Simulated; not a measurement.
Level of theory: DFT PBE, scalar-relativistic, plane waves, PAW. All cells share a 420 eV cutoff and Γ-centred k meshes spaced at most about 0.3 Å⁻¹ (about 0.25 or finer for metals, 2π included). No spin polarisation.

Each guess is relaxed in cell and atoms at zero pressure, on a coarse mesh first where it starts far from rest and then on a converged one. The steps can't lower the symmetry of the start, but it can rise. Energies are static (0 K, no zero-point motion).

Two unrelaxed guesses for P₃N:

A.

```xyz
4
Lattice="4.4347 0.0000 0.0000 0.0000 4.4347 0.0000 0.0000 0.0000 4.4347" Properties=species:S:1:pos:R:3 pbc="T T T"
P     0.0000    2.2174    2.2174
P     2.2174    0.0000    2.2174
P     2.2174    2.2174    0.0000
N     0.0000    0.0000    0.0000
```

B.

```xyz
4
Lattice="4.1024 0.0000 0.0000 0.0000 4.1024 0.0000 0.0000 0.0000 4.1024" Properties=species:S:1:pos:R:3 pbc="T T T"
P     2.0512    0.0000    2.0512
P     0.0000    2.0512    2.0512
P     2.0512    2.0512    0.0000
N     0.0000    0.0000    0.0000
```

Question: Which guess leads to the lower structure, and by how much?

Answer: Both fall into one structure. A: Pm-3m at 21.8 Å³/atom → Pm-3m (Cu3Au (L1_2) type) at 12.4 Å³/atom; B: Pm-3m at 17.3 Å³/atom → Pm-3m (Cu3Au (L1_2) type) at 12.4 Å³/atom. Conventional cell: a = 3.678 Å. P is surrounded by 4 N at 2.60 Å and 8 P at 2.60 Å; N has 12 P at 2.60 Å (long contacts).

```
P N
1.0
     3.67806    0.00000    0.00000
     0.00000    3.67806    0.00000
     0.00000    0.00000    3.67806
P N
3 1
Direct
  0.00000 0.50000 0.50000
  0.50000 0.00000 0.50000
  0.50000 0.50000 0.00000
  0.00000 0.00000 0.00000
```

Ends held by symmetry can be saddle points. This end isn't the lowest form computed: that has space group P31m (No. 157) and lies 1.10 eV/atom below it. Even the lowest of the cells shown lies +1.56 eV/atom against the elements. Some candidate types were left out of the draw beforehand, so a known form may be missing.
